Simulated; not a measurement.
**Magnetic orders of TiCl₂**

Theory: DFT PBE+U, scalar-relativistic, plane waves, PAW.

```
Ti Cl
1.0
     0.00000    3.12977    3.12977
     3.12977    0.00000    3.12977
     3.12977    3.12977    0.00000
Ti Cl
1 2
Direct
  0.00000 0.00000 0.00000
  0.25000 0.25000 0.25000
  0.75000 0.75000 0.75000
```

| Item | Value |
| --- | --- |
| plane-wave cutoff | 420 eV |
| Γ-centred k-mesh | 8×8×8 |
| occupation rule | Gaussian smearing, 0.05 eV |
| U_eff on Löwdin-orthogonalised atomic d orbitals | Ti 2 eV |
| list of starting moments (μB, in atom order) | 1 0 0 |
| check for lower electronic states after the SCF | on |

All runs keep this geometry, which isn't relaxed for the lowest state (largest force there 0.000 eV/Å, pressure 2.6 GPa) and needn't be a stable compound; relaxing each order can shift differences of a few meV. A propagation vector, in units of the reciprocal vectors, doubles the cell, which takes an equally dense mesh. Site moments are spin moments in atom-centred spheres that scale with the neighbour distance. The states are those that the runs reached from these starts; a lower one can exist.

```tsv
start	ends	energy above lowest (meV/atom)	site moments (μB)	gap on mesh (eV)	P (GPa)
ferromagnetic	ferromagnetic	0.00	Ti +1.64	2.65	2.6
antiferromagnetic, doubled cell, propagation vector (0, 0, 1/2)	antiferromagnetic	4.13	Ti +1.62, Ti -1.62	2.74	2.7
```

Cost: 2 runs of about 0.69 core-minutes in all, on Intel Xeon Processor @ 2.70GHz (shared hosts).